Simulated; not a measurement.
**Relaxing K₃Ni**

These are results of an electronic-structure code, DFT PBE, scalar-relativistic, plane waves, PAW, not measurements.

K₃Ni was placed on the A15 structure type (Pm-3n, No. 223), with Ni in place of Si, K in place of Cr, at a guessed volume.

The final relaxation ran on this input, with the default PAW datasets:

```yaml
crystal:
  lattice:
    - [6.8815412653, 0.0, 0.0]
    - [0.0, 6.8815412653, 0.0]
    - [0.0, 0.0, 6.8815412653]
  atoms:
    - { symbol: K, position: [0.0, 0.5, 0.25] }
    - { symbol: K, position: [0.0, 0.5, 0.75] }
    - { symbol: K, position: [0.25, 0.0, 0.5] }
    - { symbol: K, position: [0.75, 0.0, 0.5] }
    - { symbol: K, position: [0.5, 0.75, 0.0] }
    - { symbol: K, position: [0.5, 0.25, 0.0] }
    - { symbol: Ni, position: [0.0, 0.0, 0.0] }
    - { symbol: Ni, position: [0.5, 0.5, 0.5] }
basis:
  ecutwfc: 420
kpoints:
  mp_grid: { grid: [6, 6, 6] }
hamiltonian:
  xc: pbe
scf:
  occupations: { method: gaussian, width: 0.1 }
output:
  forces: true
  stress: true
  eigenvalues: true
relax:
  adjacent_minimum: "off"
  f_tol: 0.01
  max_steps: 80
  cell: { stress_tol: 0.05 }
```

Launched as:

```bash
dft run input.yaml --threads 1 --pin off --max-ram 2560MiB --backend cpu --events-out ev --progress --plain --runs-dir out
```

Time: 42 s on 1 thread of Arm Neoverse V2 (shared host), peak memory 0.62 GiB.

End of the output:

```
SCF converged after 8 iterations
Free energy (F): -20901.282076 eV
Harris-Foulkes:  -20901.282076 eV  (|F-HF|=1.82e-11)
Internal energy: -20901.227766 eV  (E = F + TS)
E sigma→0 (E₀):  -20901.254921 eV
Entropy (-TS):   -0.054310 eV (-6.789 meV/atom)
Fermi energy:    4.089892 eV
--- Per-component energies (eV) ---
  E_band       = -1725.552277
  E_kinetic    = 2087.035239
  E_local      = -15159.162038  (includes V_loc(G=0)·N_el)
  E_nonlocal   = 1377.001224
  E_hartree    = 6215.732663
  E_xc         = -968.642065
  E_vxc        = -1191.771859  (∫ρ·V_xc dr)
  E_paw        = -7975.466450  (= ΣΔE_a)
  E_vpaw       = -1270.121380  (= ΣTr[D̂ρ^β])
  E_aug_tail   = 0.001057  (compensation charges beyond the density's cutoff)
  E_ewald      = -6477.727399
  E_smearing   = -0.054310  (= −TS)
  E_closure    = 0.000000  (closes the sum)
  Σ components = -20901.282076   (vs F -20901.282076, Δ=0.00e0)
--- Forces (eV/Å), atoms counted from 1 ---
  atom   1  K      0.00000000     0.00000000     0.00000000
  atom   2  K      0.00000000     0.00000000     0.00000000
  atom   3  K      0.00000000     0.00000000     0.00000000
  atom   4  K      0.00000000     0.00000000     0.00000000
  atom   5  K      0.00000000     0.00000000     0.00000000
  atom   6  K      0.00000000     0.00000000     0.00000000
  atom   7  Ni     0.00000000     0.00000000     0.00000000
  atom   8  Ni     0.00000000     0.00000000     0.00000000
  max |Σ_I F_I| component: 1.16e-17 eV/Å
--- Stress (GPa, compression-positive) ---
       -0.001658       0.000000       0.000000
        0.000000      -0.001658       0.000000
        0.000000       0.000000      -0.001658
  P = ⅓ Tr σ = -0.0017 GPa (-0.017 kbar)
--- Relaxed structure (1 steps of the walk, 1 accepted, 1 SCFs on fresh bases) ---
  F+E_penalty+E_count = -20901.28207642 eV   max|allowed force component| = 2.631e-17 eV/Å   (the final SCF, on the basis selected at the relaxed cell)
  cell:  # Å, volume = 325.8796 Å³
    - [6.881541, 0.0, 0.0]
    - [0.0, 6.881541, 0.0]
    - [0.0, 0.0, 6.881541]
  atoms:
    - { symbol: K, position: [0.0, 0.5, 0.25] }
    - { symbol: K, position: [0.0, 0.5, 0.75] }
    - { symbol: K, position: [0.25, 0.0, 0.5] }
    - { symbol: K, position: [0.75, 0.0, 0.5] }
    - { symbol: K, position: [0.5, 0.75, 0.0] }
    - { symbol: K, position: [0.5, 0.25, 0.0] }
    - { symbol: Ni, position: [0.0, 0.0, 0.0] }
    - { symbol: Ni, position: [0.5, 0.5, 0.5] }
```

Total energies depend on the potentials used, so only differences within one code and one set of settings carry meaning.

The result has space group Pm-3n (No. 223). K has 2 K at 3.44 Å, 4 Ni at 3.85 Å and 8 K at 4.21 Å; around Ni lie 12 K at 3.85 Å.

Against the elements it lies at 0.61 eV/atom. Formation energies are uncorrected and refer to the elements' standard structures at the same level.

The k mesh leaves about 4 meV/atom of noise in metals.

Symmetry constrained the relaxation, so the result can be a saddle point.